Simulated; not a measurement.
**Eigenvalues along a path: SrN2**

```yaml
crystal:
  lattice:
    - [-1.92167, 1.92167, 3.14629]
    - [1.92167, -1.92167, 3.14629]
    - [1.92167, 1.92167, -3.14629]
  atoms:
    - { symbol: Sr, position: [0.00000, 0.00000, 0.00000] }
    - { symbol: N, position: [0.40069, 0.40069, 0.00000] }
    - { symbol: N, position: [0.59931, 0.59931, 0.00000] }
```

The cell comes from a relaxation on PAW files under the same functional, begun from a database entry that needn't be the ground state.

Computed with an electronic-structure code; functional PBE, non-relativistic. Settings: a Γ-centred 9×9×9 k mesh, Fermi–Dirac smearing of 0.02 eV, no spin polarisation. Methods: LAPW: all electrons, basis error target 0.5 meV/atom.

This run: no relativity.

Path points, in fractions of the reciprocal vectors: Γ (0.000, 0.000, 0.000), X (0.000, 0.000, 0.500), P (0.250, 0.250, 0.250), N (0.000, 0.500, 0.000), M (0.500, 0.500, -0.500), S (0.343, 0.657, -0.343), S0 (-0.343, 0.343, 0.343). The distance column jumps between branches of the path. Levels in eV from the Fermi level; bands 13 to 24, counted from the lowest band of the run. The gap is zero, the pressure 0.22 GPa.

```
# k(1/Å) point b13 b14 b15 b16 b17 b18 b19 b20 b21 b22 b23 b24
0.000 Γ -21.79 -17.29 -17.29 -17.15 -10.06 -7.47 -6.21 -6.21 -1.03 -1.03 2.04 2.37
0.289 - -21.84 -17.34 -17.23 -17.18 -10.10 -7.46 -6.51 -6.24 -1.32 -0.59 2.60 2.94
0.578 - -21.89 -17.44 -17.27 -17.25 -10.14 -7.40 -6.70 -6.29 -1.92 0.37 3.84 4.09
0.867 - -21.83 -17.58 -17.54 -17.33 -10.14 -7.03 -6.59 -6.29 -2.43 0.94 4.56 5.61
1.156 X -21.77 -17.79 -17.59 -17.36 -10.13 -6.71 -6.54 -6.27 -2.62 0.97 4.72 6.21
1.281 - -21.77 -17.78 -17.59 -17.34 -10.22 -6.70 -6.42 -6.30 -2.49 0.81 4.74 5.85
1.406 - -21.78 -17.76 -17.62 -17.30 -10.43 -6.68 -6.39 -6.15 -2.14 0.36 4.78 5.63
1.530 - -21.79 -17.73 -17.65 -17.25 -10.62 -6.64 -6.48 -5.89 -1.60 -0.27 4.83 5.63
1.655 P -21.80 -17.69 -17.69 -17.23 -10.70 -6.57 -6.57 -5.79 -0.96 -0.96 4.86 5.78
1.860 - -21.83 -17.63 -17.62 -17.23 -10.72 -6.68 -6.62 -5.79 -0.85 -0.79 5.05 5.38
2.064 - -21.91 -17.48 -17.45 -17.25 -10.78 -6.94 -6.76 -5.80 -0.56 -0.35 4.48 5.34
2.268 - -21.98 -17.33 -17.29 -17.27 -10.84 -7.22 -6.89 -5.82 -0.24 0.22 3.67 4.70
2.473 N -22.01 -17.27 -17.27 -17.23 -10.87 -7.33 -6.95 -5.82 -0.09 0.54 3.30 4.45
2.712 - -21.98 -17.27 -17.25 -17.24 -10.78 -7.23 -6.85 -5.99 -0.33 0.23 3.40 4.33
2.952 - -21.90 -17.28 -17.26 -17.21 -10.53 -7.06 -6.60 -6.33 -0.71 -0.36 2.83 3.75
3.191 - -21.82 -17.29 -17.28 -17.17 -10.22 -7.27 -6.33 -6.32 -0.96 -0.85 2.24 2.76
3.430 Γ -21.79 -17.29 -17.29 -17.15 -10.06 -7.47 -6.21 -6.21 -1.03 -1.03 2.04 2.37
3.680 - -21.80 -17.31 -17.31 -17.18 -10.48 -6.80 -6.26 -6.26 -0.68 -0.68 1.73 2.55
3.930 - -21.80 -17.36 -17.36 -17.34 -10.77 -6.36 -6.36 -5.96 0.16 0.16 1.14 3.02
4.179 - -21.77 -17.64 -17.40 -17.40 -10.53 -6.42 -6.42 -5.84 0.68 0.94 0.94 3.61
4.429 M -21.75 -17.79 -17.42 -17.42 -10.28 -6.43 -6.43 -6.00 0.51 1.23 1.23 3.97
4.557 - -21.76 -17.78 -17.41 -17.41 -10.28 -6.50 -6.47 -6.01 0.64 1.16 1.21 4.11
4.685 - -21.80 -17.74 -17.39 -17.38 -10.29 -6.66 -6.55 -6.05 0.97 1.01 1.16 4.51
4.813 - -21.85 -17.69 -17.36 -17.34 -10.29 -6.89 -6.67 -6.11 0.68 1.05 1.57 4.87
4.941 S -21.91 -17.61 -17.33 -17.30 -10.29 -7.12 -6.79 -6.19 0.32 0.88 2.28 4.67
6.111 S0 -21.91 -17.61 -17.33 -17.30 -10.29 -7.12 -6.79 -6.19 0.32 0.88 2.28 4.67
6.392 - -21.98 -17.43 -17.27 -17.23 -10.27 -7.45 -6.92 -6.41 -0.45 0.30 3.72 4.76
6.673 - -21.94 -17.27 -17.26 -17.23 -10.19 -7.49 -6.75 -6.54 -0.93 -0.36 3.66 4.63
6.953 - -21.84 -17.28 -17.27 -17.18 -10.10 -7.46 -6.40 -6.38 -1.05 -0.85 2.56 3.00
7.234 Γ -21.79 -17.29 -17.29 -17.15 -10.06 -7.47 -6.21 -6.21 -1.03 -1.03 2.04 2.37
```

Time and hardware: the run behind this (3 atoms in its input) took 2.5 min of wall time on one thread of Arm Neoverse V1, with a peak memory of 1.1 GiB. The command was `dft run input.yaml --threads 1 --pin off --max-ram 3072MiB --backend cpu --events-out ev --progress --plain --runs-dir out`. The host was shared, and the program was a development build.
